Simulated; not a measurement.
## CGeFF (chair-type functionalised monolayer) from LDA to hybrids

All numbers come from a PAW code. Non-magnetic throughout. Whether this structure exists isn't addressed.

Structure: CGeFF as a chair-type functionalised monolayer, at its r2SCAN minimum. The sheet's in-plane cell has a = 3.297 Å, b = 3.297 Å (γ = 120.0°), and its outermost atoms lie 3.71 Å apart along the normal. C has 1 F at 1.41 Å; Ge has 1 F at 1.72 Å; F has 1 C at 1.41 Å; F has 1 Ge at 1.72 Å.

```
C Ge F
1.0
     3.29738    0.00000    0.00000
    -1.64869    2.85562    0.00000
     0.00000    0.00000   30.66227
C Ge F
1 1 2
Direct
  0.33333 0.66667 0.33493
  0.66667 0.33333 0.31593
  0.33333 0.66667 0.38094
  0.66667 0.33333 0.25996
```
The sheet repeats along a and b alone.

Relaxed lattice by functional, symmetry kept:

| functional | k mesh | a (Å) | thickness (Å) |
| --- | --- | --- | --- |
| PBE | 12×12×1 | 3.342 | 3.75 |
| r2SCAN | 12×12×1 | 3.297 | 3.71 |
| PBEsol | 12×12×1 | 3.305 | 3.72 |
| LDA | 12×12×1 | 3.265 | 3.69 |
| HSE06 | 6×6×1 | 3.300 | 3.70 |

Gaps on the r2SCAN cell, each the least over its mesh and the special points:
```
    level   k mesh  gap (eV)    kind  edges  least direct gap (eV)
      LDA  12×12×1      1.68  direct      Γ                   1.68
      PBE  12×12×1      1.86  direct      Γ                   1.86
  PBE+SOC  12×12×1      1.83  direct      Γ                   1.83
   r2SCAN  12×12×1      2.17  direct      Γ                   2.17
  r2SCANh    6×6×1      2.88  direct      Γ                   2.88
    HSE06    6×6×1      3.10  direct      Γ                   3.10
HSE06+SOC    6×6×1      3.07  direct      Γ                   3.07
     PBE0    6×6×1      3.83  direct      Γ                   3.83
  r2SCAN0    6×6×1      3.98  direct      Γ                   3.98
```
PBE: smearing of 0.02 eV; the others have fixed occupations.
Wave cutoffs: 420 eV, 500 eV (r2SCAN, r2SCANh, r2SCAN0).

With HSE06 the gap is 3.10 eV and direct, at Γ. Spin-orbit coupling changes the PBE gap by -0.026 eV, to 1.83 eV. Spin-orbit coupling changes the HSE06 gap by -0.031 eV, to 3.07 eV.

r2SCAN covers 25 % of the step from PBE to HSE06, while HSE06 needs about 9 times r2SCAN's rough cost (on a coarser mesh). For gaps to 0.1 eV, spin-orbit coupling (up to 0.03 eV here) can be left out. All these functionals give a gap of the same kind, direct.

Only the levels marked +SOC include spin-orbit coupling.

For some runs the program warns that the potential is rough where the density is thin, which bears on empty states near the vacuum.

Run times: 14 timed runs behind this (inputs of 4 atoms) needed 2.7 s to 4.7 min of wall time each (median 18 s), on 4 threads of Intel Xeon 6975P-C (Granite Rapids). Among them: LDA single point, 2.7 s; r2SCAN single point, 5.6 s; PBEsol relaxation, 14 s; PBE0 single point, 50 s; r2SCANh single point, 74 s; HSE06 relaxation, 3 min. Launch command: `dft run input.yaml --threads 4 --pin off --max-ram 5529MiB --backend cpu --events-out ev --progress --plain --runs-dir out`. This isn't a like-for-like benchmark. The hosts were shared with other jobs. The program was a development build.
